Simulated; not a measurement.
The cell is CdO built on the rocksalt prototype; cell and atoms were relaxed with r2SCAN. The symmetry is Fm-3m (No. 225, cubic); conventional cell a = 4.706 Å, 13.03 Å³ an atom. Around Cd lie 6 O at 2.35 Å; around O lie 6 Cd at 2.35 Å.

```cif
data_structure
_symmetry_space_group_name_H-M 'P 1'
_symmetry_Int_Tables_number 1
_cell_length_a 3.3276
_cell_length_b 3.3276
_cell_length_c 3.3276
_cell_angle_alpha 60.000
_cell_angle_beta 60.000
_cell_angle_gamma 60.000
_cell_volume 26.06
loop_
_atom_site_label
_atom_site_type_symbol
_atom_site_fract_x
_atom_site_fract_y
_atom_site_fract_z
_atom_site_occupancy
Cd1 Cd 0.00000 0.00000 0.00000 1
O1 O 0.50000 0.50000 0.50000 1
```

The questions ask for values computed with an electronic-structure code on this geometry. The values are computed, non-magnetic, and not measurements.

(1) Is there a gap with r2SCAN, and of what kind?

(2) How does the gap change from r2SCAN to PBE+SOC (10×10×10)?

(3) What does HSE06 give for the gap (6×6×6 mesh)?

(4) What do these levels agree on?

Results:

(1) The r2SCAN gap is indirect, 0.10 eV (L to Γ), below the direct gap of 1.45 eV at Γ.

(2) PBE+SOC gives no gap: the lowest nominally empty band dips 0.44 eV below the top of the last filled one (its bottom at Γ, the top at L), so the cell is a metal or semimetal at this level. Spin-orbit coupling itself accounts for -0.02 eV.

(3) The HSE06 gap is indirect, 0.90 eV (L to Γ), below the direct gap of 2.27 eV at Γ. The gap differs by +0.80 eV from r2SCAN's.

(4) The levels disagree on the kind of gap: indirect with r2SCAN, HSE06; no gap with PBE, PBE+SOC.

Only the levels marked +SOC include spin-orbit coupling.

The meshes of the hybrids are coarse, so their gaps aren't converged to the digits shown.

Time and hardware: 6 timed runs behind this (inputs of 2 atoms) took 0.9 to 19 s of wall time each (median 4.2 s), on 2 threads of Arm Neoverse V2. Among them: PBE band structure, 0.9 s; r2SCAN single point, 1.6 s; PBE relaxation, 4.5 s; r2SCAN relaxation, 4.8 s; HSE06 single point, 19 s. Launch command: `dft run input.yaml --threads 2 --pin off --max-ram 2211MiB --backend cpu --events-out ev --progress --plain --runs-dir out`. This isn't a like-for-like benchmark. The hosts were shared, and the program was a development build.
